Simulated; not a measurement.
**Relaxing Pb2Au**

All numbers below come from DFT PBE, scalar-relativistic, plane waves, PAW. Cutoff 420 eV, Γ-centred k mesh, Gaussian smearing, no spin polarisation in the final step.

Pb2Au was placed on the AlB2 structure type (P6/mmm, No. 191), with Au in place of Al, Pb in place of B, at a guessed volume.

```xyz
3
Lattice="4.3390 0.0000 0.0000 -2.1695 3.7577 0.0000 0.0000 0.0000 4.6849" Properties=species:S:1:pos:R:3 pbc="T T T"
Pb    0.0000    2.5051    2.3425
Pb    2.1695    1.2526    2.3425
Au    0.0000    0.0000    0.0000
```

Cell and atoms relax at zero pressure; the relaxation can't lower the symmetry of the start. After a coarse first stage the cell is made exact in the group found at 0.06 Å.

Formation energies are uncorrected and refer to the elements' standard structures at the same level.

Q: Describe the relaxed structure.

A: It keeps P6/mmm (No. 191), but not the shape of the type it started on. Conventional cell: a = 5.525 Å, c = 3.112 Å. Pb is coordinated by 5 Pb at 3.11–3.19 Å and 6 Au at 3.55 Å; Au is coordinated by 2 Au at 3.11 Å and 12 Pb at 3.55 Å.

```cif
data_structure
_symmetry_space_group_name_H-M 'P6/mmm'
_symmetry_Int_Tables_number 191
_cell_length_a 5.5250
_cell_length_b 5.5250
_cell_length_c 3.1124
_cell_angle_alpha 90.000
_cell_angle_beta 90.000
_cell_angle_gamma 120.000
_cell_volume 82.28
loop_
_atom_site_label
_atom_site_type_symbol
_atom_site_symmetry_multiplicity
_atom_site_Wyckoff_symbol
_atom_site_fract_x
_atom_site_fract_y
_atom_site_fract_z
_atom_site_occupancy
Pb1 Pb 2 d 0.33333 0.66667 0.50000 1
Au1 Au 1 a 0.00000 0.00000 0.00000 1
```

Q: What are its volume, energy, density and gap?

A: The volume per atom is 27.43 Å³. The density is 12.34 g/cm³. The energy over the elements is 0.22 eV/atom and the gap on the 12×12×14 mesh is 0 eV (a metal).

The final run used a 12×12×14 mesh on its 3-atom cell and 0.10 eV smearing. For metals, differences of a few meV/atom aren't resolved. Spin–orbit coupling is left out. Symmetry constrained the relaxation, so the result can be a saddle point. The steps took of the order of 4 core-minutes in all.